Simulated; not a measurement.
## Energy ranking of MgCd3O4 structures

The calculation used DFT PBE, scalar-relativistic, plane waves, PAW. All cells share a 420 eV cutoff and Γ-centred k meshes spaced at most about 0.3 Å⁻¹ (about 0.25 or finer for metals, 2π included). No spin polarisation.

Energies over the elements count from the elements' standard structures at the same level (O₂ as a molecule), with no fitted energy shifts.

These are static total energies at zero pressure. Only the structures computed here compete, so a lower one can exist. The k mesh leaves some 4 meV/atom of noise in the energy of each metallic cell. The zero gap of Pmmm, P4/mmm, Pm-3m may come from the functional, which often closes small gaps.

Invented guesses were relaxed alike, and ends that match in structure were merged. ΔE counts from the first row. Coordination counts O atoms around Cd and Mg (those within 1.25 times the shortest such distance or 1.15 times the sum of covalent radii). The ends were matched against large subsets of the Crystallography Open Database and the Materials Project, so a missing match doesn't prove that a structure is unreported.

```json
{"#": "1", "reached from": "Mg and Cd ordered on rock salt sites", "type and space group": "Pmmm (No. 47)", "atoms": "8", "Å³/atom": "12.7", "coordination": "Mg 6, Cd 6", "ΔE (meV/atom)": "0", "gap on mesh (eV)": "0.00", "in databases": "no match", "checks": "-"}
{"#": "2", "reached from": "Mg and Cd ordered on rock salt sites", "type and space group": "P4/mmm (No. 123)", "atoms": "8", "Å³/atom": "12.8", "coordination": "Mg 6, Cd 6", "ΔE (meV/atom)": "9", "gap on mesh (eV)": "0.00", "in databases": "no match", "checks": "-"}
{"#": "3", "reached from": "Mg and Cd ordered on rock salt sites", "type and space group": "Pm-3m (No. 221)", "atoms": "8", "Å³/atom": "12.8", "coordination": "Mg 6, Cd 6", "ΔE (meV/atom)": "28", "gap on mesh (eV)": "0.00", "in databases": "no match", "checks": "imaginary modes on a 2×2×2 q mesh (to 119i cm⁻¹)"}
```

The lowest: Space group Pmmm (No. 47), orthorhombic, a = 3.276 Å, b = 4.667 Å, c = 6.643 Å. Around Mg lie 6 O at 2.21–2.33 Å; around Cd on a site of symmetry mm2 lie 6 O at 2.31–2.36 Å; Cd on a site of symmetry mmm has 6 O at 2.33–2.46 Å; O on a site of symmetry mmm has 4 Cd at 2.31 Å and 2 Mg at 2.33 Å; around O on a site of symmetry mm2 lie 2 Mg at 2.21 Å and 4 Cd at 2.34–2.46 Å; 1 more site not described. Its energy over the elements is −1.37 eV/atom. Whether it is stable depends on the other phases of the system, which aren't compared here. An observed structure of this formula, if there is one, may be missing.

```xyz
8
Lattice="3.2759 0.0000 0.0000 0.0000 4.6667 0.0000 0.0000 0.0000 6.6427" Properties=species:S:1:pos:R:3 pbc="T T T"
Mg    0.0000    0.0000    0.0000
Cd    1.6379    2.3334    1.6238
Cd    0.0000    0.0000    3.3214
Cd    1.6379    2.3334    5.0189
O     0.0000    2.3334    0.0000
O     1.6379    0.0000    1.4861
O     0.0000    2.3334    3.3214
O     1.6379    0.0000    5.1566
```

The second: Space group P4/mmm (No. 123), tetragonal, a = 3.308 Å, c = 9.330 Å. Mg has 2 O at 2.17 Å and 4 O at 2.34 Å; around Cd on a site of symmetry 4mm lie 6 O at 2.27–2.40 Å; Cd on a site of symmetry 4/mmm is surrounded by 4 O at 2.34 Å and 2 O at 2.50 Å; O on a site of symmetry 4mm has 1 Mg at 2.17 Å, 4 Cd at 2.34 Å and 1 Cd at 2.50 Å; 2 more sites not described. Counting O atoms around Cd and Mg, the first and the second both have Mg 6, Cd 6. Shaken at random and relaxed again, row 1 came back. Cells without such a test can be saddle points. Some structure types and database cells were kept out of the candidates from the start, so a known form may be missing.
